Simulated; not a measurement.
# Molecular dynamics of BN

Input:

```yaml
crystal:
  lattice:
    - [10.04, 0.0, 0.0]
    - [-5.02, 8.694895, 0.0]
    - [0.0, 0.0, 12.0]
  atoms:
    - { symbol: B, position: [0.0, 0.0, 0.08333333] }
    - { symbol: "N", position: [0.16666667, 0.08333333, 0.08333333] }
    - { symbol: B, position: [0.0, 0.25, 0.08333333] }
    - { symbol: "N", position: [0.16666667, 0.33333333, 0.08333333] }
    - { symbol: B, position: [0.0, 0.5, 0.08333333] }
    - { symbol: "N", position: [0.16666667, 0.58333334, 0.08333333] }
    - { symbol: B, position: [0.0, 0.75, 0.08333333] }
    - { symbol: "N", position: [0.16666667, 0.83333334, 0.08333333] }
    - { symbol: B, position: [0.25, 0.0, 0.08333333] }
    - { symbol: "N", position: [0.41666667, 0.08333333, 0.08333333] }
    - { symbol: B, position: [0.25, 0.25, 0.08333333] }
    - { symbol: "N", position: [0.41666667, 0.33333333, 0.08333333] }
    - { symbol: B, position: [0.25, 0.5, 0.08333333] }
    - { symbol: "N", position: [0.41666667, 0.58333334, 0.08333333] }
    - { symbol: B, position: [0.25, 0.75, 0.08333333] }
    - { symbol: "N", position: [0.41666667, 0.83333334, 0.08333333] }
    - { symbol: B, position: [0.5, 0.0, 0.08333333] }
    - { symbol: "N", position: [0.66666666, 0.08333333, 0.08333333] }
    - { symbol: B, position: [0.5, 0.25, 0.08333333] }
    - { symbol: "N", position: [0.66666667, 0.33333333, 0.08333333] }
    - { symbol: B, position: [0.5, 0.5, 0.08333333] }
    - { symbol: "N", position: [0.66666667, 0.58333334, 0.08333333] }
    - { symbol: B, position: [0.5, 0.75, 0.08333333] }
    - { symbol: "N", position: [0.66666667, 0.83333334, 0.08333333] }
    - { symbol: B, position: [0.75, 0.0, 0.08333333] }
    - { symbol: "N", position: [0.91666666, 0.08333333, 0.08333333] }
    - { symbol: B, position: [0.75, 0.25, 0.08333333] }
    - { symbol: "N", position: [0.91666666, 0.33333333, 0.08333333] }
    - { symbol: B, position: [0.75, 0.5, 0.08333333] }
    - { symbol: "N", position: [0.91666667, 0.58333334, 0.08333333] }
    - { symbol: B, position: [0.75, 0.75, 0.08333333] }
    - { symbol: "N", position: [0.91666667, 0.83333334, 0.08333333] }
basis:
  ecutwfc: 420.0
kpoints:
  mp_grid: { grid: [1, 1, 1] }
hamiltonian:
  xc: pbesol
scf:
  occupations: { method: fermi_dirac, width: 0.02 }
  lower_state_search: "off"
md:
  timestep: 1.5
  n_steps: 90
  ensemble: nvt_nose_hoover
  temperature: 500.0
  initial_velocities: maxwell_boltzmann
  seed: 8351
  nose_hoover: { tau: 200.0, chain_length: 1 }
```

Run as:

```bash
$ dft run input.yaml --threads 1 --pin off --max-ram 3072MiB --backend cpu --events-out ev --progress --plain --runs-dir out
```

It starts from a relaxed structure.

Output, in part (step lines):

```
md step     0: t =     0.00 fs  T =   500.0 K  F+E_penalty+E_count = -8540.00245243 eV  E_kin = 2.003530 eV  conserved = -8537.99892245 eV  (7 SCF iters)
md step     1: t =     1.50 fs  T =   463.8 K  F+E_penalty+E_count = -8539.85324524 eV  E_kin = 1.858669 eV  conserved = -8537.99457852 eV  (8 SCF iters)
md step     2: t =     3.00 fs  T =   371.9 K  F+E_penalty+E_count = -8539.47359915 eV  E_kin = 1.490170 eV  conserved = -8537.98344770 eV  (8 SCF iters)
md step     3: t =     4.50 fs  T =   265.9 K  F+E_penalty+E_count = -8539.03639193 eV  E_kin = 1.065476 eV  conserved = -8537.97098401 eV  (7 SCF iters)
md step     4: t =     6.00 fs  T =   192.2 K  F+E_penalty+E_count = -8538.73376001 eV  E_kin = 0.769972 eV  conserved = -8537.96393774 eV  (7 SCF iters)
md step     5: t =     7.50 fs  T =   176.9 K  F+E_penalty+E_count = -8538.67444146 eV  E_kin = 0.708833 eV  conserved = -8537.96587521 eV  (5 SCF iters)
md step     6: t =     9.00 fs  T =   213.6 K  F+E_penalty+E_count = -8538.83006049 eV  E_kin = 0.855989 eV  conserved = -8537.97452068 eV  (5 SCF iters)
md step     7: t =    10.50 fs  T =   270.6 K  F+E_penalty+E_count = -8539.06778200 eV  E_kin = 1.084318 eV  conserved = -8537.98419985 eV  (4 SCF iters)
[... lines left out ...]
```

The steps, from the saved trajectory:

```tsv
time (fs)	T (K)	potential energy less start (eV)	conserved less start (meV/atom)
0.0	500	0.000	0.00
4.5	266	0.966	0.87
9.0	214	1.172	0.76
13.5	312	0.763	0.28
18.0	167	1.367	0.92
22.5	254	1.008	0.58
27.0	318	0.747	0.27
31.5	112	1.596	0.99
36.0	194	1.256	0.60
40.5	296	0.845	0.37
45.0	208	1.219	0.89
49.5	318	0.773	0.51
54.0	327	0.739	0.35
58.5	145	1.496	1.04
63.0	283	0.932	0.45
67.5	321	0.787	0.44
72.0	198	1.304	0.90
76.5	270	1.006	0.48
81.0	224	1.203	0.56
85.5	145	1.539	0.94
90.0	294	0.933	0.37
94.5	245	1.150	0.64
99.0	177	1.438	0.89
103.5	302	0.933	0.45
108.0	284	1.028	0.66
112.5	278	1.068	0.80
117.0	392	0.618	0.43
121.5	326	0.912	0.69
126.0	275	1.133	0.81
130.5	346	0.858	0.51
135.0	296	1.082	0.69
```

All steps were run. The conserved energy stayed within 1.1 meV per atom of its start (net change 0.69 meV per atom), so the integration is sound. The mean temperature of the second half is 46 % below the set value. A run of 0.14 ps of so small a system gives no equilibrium averages. Limits of this set-up: coarse k mesh, slab without dipole correction.

Mean squared displacements from the first frame to the last, about the centre of mass: B 0.00 Å², N 0.01 Å².

Last frame:

```xyz
32
Lattice="10.0400 0.0000 0.0000 -5.0200 8.6949 0.0000 0.0000 0.0000 12.0000" Properties=species:S:1:pos:R:3
B 0.031 0.055 1.060
N 1.271 0.750 0.931
B -1.245 2.230 1.025
N 0.011 2.876 0.853
B -2.545 4.363 1.067
N -1.251 5.038 0.945
B -3.793 6.536 0.982
N -2.482 7.230 0.926
B 2.525 0.026 1.000
N 3.773 0.717 1.069
B 1.297 2.193 0.937
N 2.516 2.929 1.046
B -0.034 4.338 0.948
N 1.211 5.050 1.047
B -1.248 6.472 0.995
N 0.008 7.254 1.036
B 5.066 -0.035 0.966
N 6.273 0.768 0.866
B 3.804 2.171 1.030
N 5.024 2.912 0.914
B 2.495 4.312 1.045
N 3.722 5.084 0.956
B 1.240 6.479 1.061
N 2.490 7.229 1.027
B 7.495 -0.023 1.020
N 8.784 0.747 1.131
B 6.323 2.191 0.992
N 7.536 2.899 1.094
B 4.991 4.353 0.985
N 6.260 5.043 1.086
B 3.744 6.529 0.995
N 5.034 7.220 0.988
```

Time of the run: 9.1 min on 1 thread of Arm Neoverse V1, with other jobs on the host, peak memory 0.78 GiB.
